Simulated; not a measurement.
All numbers below come from an electronic-structure code, DFT PBE, scalar-relativistic, plane waves, PAW. All cells share a 420 eV cutoff and Γ-centred k meshes spaced about 0.3 Å⁻¹ or finer (0.25 for metals, 2π included). No spin polarisation.

These are static total energies at zero pressure.

Two forms of SiB6 were relaxed alike.

1.

```
Si B
1.0
     3.38457    0.00000    0.00000
    -1.69228    2.93112    0.00000
     0.00000    0.00000    6.57195
Si B
1 6
Direct
  0.00000 0.00000 0.00000
  0.50000 0.00000 0.23522
  0.00000 0.50000 0.23522
  0.50000 0.50000 0.23522
  0.00000 0.50000 0.76478
  0.50000 0.00000 0.76478
  0.50000 0.50000 0.76478
```

2.

```
Si B
1.0
     1.66194   -2.91763    0.00000
     1.66194    2.91763    0.00000
     0.00000    0.00000    5.89501
Si B
1 6
Cartesian
  1.6619 0.0000 2.9475
  0.8310 1.4588 1.5266
  0.8310 -1.4588 4.3684
  0.8310 -1.4588 1.5266
  0.8310 1.4588 4.3684
  1.6619 0.9508 0.0000
  1.6619 -0.9508 0.0000
```

Problem. Which would you expect to be lower, and how large is the difference?

Solution. Cell 2 is lower, by 56 meV/atom. Cell 1 has space group P6/mmm (No. 191), 9.3 Å³/atom and no gap on its mesh; cell 2 has space group Cmmm (No. 65), 8.2 Å³/atom and no gap. Counting B atoms around Si (those within 1.25 times the shortest such distance or 1.15 times the sum of covalent radii), cell 1 has Si 12 and cell 2 has Si 8. Cell 1 and cell 2 both hold B–B nets. Even the lower one lies +0.50 eV/atom against the reference forms of the elements (uncorrected), so neither is stable at this level. Both come from trial cells of a structure search, whose lowest cell (R3m, 10.6 Å³/atom) lies 192 meV/atom below the lower of the two. The part of the Crystallography Open Database at hand lists SiB6 in space group No. 221, which no cell shown has.

Weakly bound directions are ill-defined at this level, which has no dispersion term (P6/mmm), and this can change margins and order among such cells. With atoms moved at random, cell 1 ended within 5 meV/atom of its own energy, in a cell of lower symmetry. With atoms moved at random, cell 2 came back. Some structure types and database cells were kept out of the candidates from the start, so a known form may be missing.

Timing: 3 of the runs behind this (PBE cell relaxation; inputs of 7 atoms) took 12 to 53 s of wall time each, on one thread of Intel Xeon at 2.7 GHz. Launch command: `dft run input.yaml --threads 1 --pin off --max-ram 2560MiB --backend cpu --events-out ev --progress --plain --runs-dir out`. The hosts were shared with other jobs. The program was a development build.
